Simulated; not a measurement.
Level of theory: DFT PBE, scalar-relativistic, plane waves, PAW. Cutoff 420 eV, Γ-centred meshes of about 0.25 Å⁻¹ or finer for metals and 0.3 Å⁻¹ for insulators (2π included), Gaussian smearing. No spin polarisation.

Temperature and zero-point effects are left out.

Compare these two cells of Si₅Ge₂, each relaxed at this level.

A.

```yaml
crystal:
  lattice:
    - [3.70793, 0.00000, 0.00000]
    - [0.00000, 3.70793, 0.00000]
    - [0.00000, 0.00000, 8.95153]
  atoms:
    - { symbol: Si, position: [0.50000, 0.00000, 0.70649] }
    - { symbol: Si, position: [0.00000, 0.50000, 0.70649] }
    - { symbol: Si, position: [0.50000, 0.00000, 0.98058] }
    - { symbol: Si, position: [0.00000, 0.50000, 0.98058] }
    - { symbol: Si, position: [0.00000, 0.00000, 0.17382] }
    - { symbol: Ge, position: [0.50000, 0.00000, 0.41296] }
    - { symbol: Ge, position: [0.00000, 0.50000, 0.41296] }
```

B.

```yaml
crystal:
  lattice:
    - [3.28914, 1.89899, 4.36010]
    - [-3.28914, 1.89899, 4.36010]
    - [0.00000, -3.79797, 4.36010]
  atoms:
    - { symbol: Si, position: [0.11433, 0.11433, 0.11433] }
    - { symbol: Si, position: [0.88567, 0.88567, 0.88567] }
    - { symbol: Si, position: [0.71964, 0.00000, 0.28036] }
    - { symbol: Si, position: [0.28036, 0.71964, 0.00000] }
    - { symbol: Si, position: [0.00000, 0.28036, 0.71964] }
    - { symbol: Ge, position: [0.69972, 0.69972, 0.69972] }
    - { symbol: Ge, position: [0.30028, 0.30028, 0.30028] }
```

Task: Which form is favoured at zero pressure, and by what margin per atom?

Result: B is lower, by 191 meV/atom. A has space group P4mm (No. 99), 17.6 Å³/atom and no gap on its mesh; B has space group R32 (No. 155), 23.3 Å³/atom and a gap of 0.72 eV. Counting Si atoms around Ge (those within 1.25 times the shortest such distance or 1.15 times the sum of covalent radii), A has Ge 3 and B has Ge 4. The lower one is the more open, so pressure narrows the difference. Even the lower one lies +0.19 eV/atom against the reference forms of the elements (uncorrected), so neither is stable at this level. Both come from trial cells of a structure search.

Kohn–Sham gaps at this level usually fall short of measured ones. With atoms moved at random, B came back. A had no clear such test and can be a saddle point.

Wall time of the runs, where recorded: PBE cell relaxation (2 runs, 7 atoms), 1.9 to 3.5 min each on one thread; PBE phonon run, 6.5 min on 3 threads. They ran on Intel Xeon at 2.5 GHz (Skylake/Cascade Lake). Launch command of the longest: `dft run input.yaml --threads 3 --pin off --max-ram 7680MiB --backend cpu --events-out ev --progress --plain --runs-dir out`. This isn't a like-for-like benchmark. The hosts were shared, so the times are rough. The program was a development build.
